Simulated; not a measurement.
The cell is CSnHF as a chair-type functionalised monolayer; cell and atoms were relaxed with r2SCAN. The sheet's in-plane cell has a = 3.605 Å, b = 3.605 Å (γ = 120.0°), and its outermost atoms lie 3.60 Å apart along the normal. C is surrounded by 1 H at 1.10 Å and 3 Sn at 2.17 Å; Sn is surrounded by 1 F at 1.90 Å and 3 C at 2.17 Å; H is surrounded by 1 C at 1.10 Å; F is surrounded by 1 Sn at 1.90 Å.

```xyz
4
Lattice="3.6050 0.0000 0.0000 -1.8025 3.1220 0.0000 0.0000 0.0000 30.8313" Properties=species:S:1:pos:R:3 pbc="T T F"
C     0.0000    2.0813   10.3163
Sn    1.8025    1.0407    9.7126
H     0.0000    2.0813   11.4152
F     1.8025    1.0407    7.8162
```
Two periodic directions, a and b.

The questions ask for values computed with an electronic-structure code on this geometry. No magnetic order and no zero-point or thermal motion; the cell was built from a prototype and may be hypothetical.

Problem. What gap does LDA give, and where are the band edges?

Solution. The LDA gap is direct at Γ: 1.92 eV.

Problem. Estimate the gap with PBE+SOC on 12×12×1.

Solution. With PBE+SOC the gap is 1.93 eV and direct, at Γ. Spin-orbit coupling itself accounts for -0.03 eV. The gap differs by +0.01 eV from LDA's.

Problem. What does LC-ωPBE give for the gap (6×6×1 mesh)?

Solution. With LC-ωPBE the gap is 7.25 eV and direct, at Γ. The gap differs by +5.33 eV from LDA's.

Problem. Roughly how does the cost of the LDA run (12×12×1) compare with r2SCAN's (12×12×1)?

Solution. About 0.5 times as much (20 core-seconds against 40 core-seconds, on 4 threads of Arm Neoverse V2, on a shared host).

Only the levels marked +SOC include spin-orbit coupling.

The meshes of the hybrids are coarse, so their gaps aren't converged to the digits shown.
